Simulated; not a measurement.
Notes on NaSbF$_{6}$

```
CELL_PARAMETERS angstrom
0.07471 4.32020 4.31607
4.34911 0.03709 4.35369
4.32803 4.33674 0.05817
ATOMIC_POSITIONS crystal
Sb 0.00930 0.99791 0.99097
Na 0.50709 0.49765 0.49817
F 0.80370 0.21396 0.21950
F 0.21921 0.78711 0.23357
F 0.21544 0.78381 0.77333
F 0.76802 0.21676 0.79778
F 0.20909 0.23076 0.79144
F 0.75362 0.78405 0.24010
```

Single point with r2SCAN, no spin polarisation. Cutoff 500 eV, PAW datasets, 4×4×4 (shifted by 0, 0.5, 0.5 steps) k mesh, fermi-dirac filling (width 0.0183 eV).

(1) Where is the largest force?

(2) Is it stable against the elements?

(3) Which orbitals make up the band edges?

(4) Give the Bader charges.

(5) Is the cell too large or too small?

(6) What is the band gap?

(7) What do density and ELF say about some of the short contacts?

Origin: a known structure type with other elements, at an estimated volume, so it need not be a known compound. Caveats: the exchange-correlation potential is rough where the density is thin; an odd or shifted mesh can miss the band edges, so this level's true gap may be smaller; no spin-orbit coupling, which can shift this gap by tenths of an eV; atoms or cell far from equilibrium.

Results:

(1) The largest is on Sb1: 3.65 eV/Å, components (2.40, 1.48, -2.32). It makes 131° with the line to a nearest neighbour, F5 at 1.86 Å.

(2) -2.67 eV an atom against the elements' usual phases (free molecules for gases, crystals otherwise, with no correction for O₂ or N₂), so it is bound against them; other compounds may still compete. Relaxing would lower it.

(3) Within 0.7 eV of the edges, the states project mainly on F p (99 %) below the gap and on Sb s (50 %) and F p (37 %) above it.

(4) Bader charges in e: Na +0.94, Sb +3.39, F -0.72. In the mean Sb gives up most and F takes most.

(5) The pressure is -2.7 GPa (compression positive), so with the atoms held at these fractions the cell would first shrink; the forces are large, so a full relaxation may end otherwise. The principal stresses -4.8, -3.0, -0.4 GPa differ, so its shape would change too.

(6) The gap on the k mesh is 5.64 eV; the mesh may miss the band edges, so the true gap of this level can be smaller.

(7) Sb–F at 1.86 Å: least valence density 0.94 e/Å³ and ELF 0.26 there. Na–F at 2.30 Å: least valence density 0.11 e/Å³ and ELF 0.02 there, a closed-shell (ionic or weak) contact. These are pseudo-fields; inside the PAW spheres they differ from the all-electron ones.

Cost: the run behind this (8 atoms in its input) took 75 s of wall time on one thread (processor not recorded). The program was a development build.
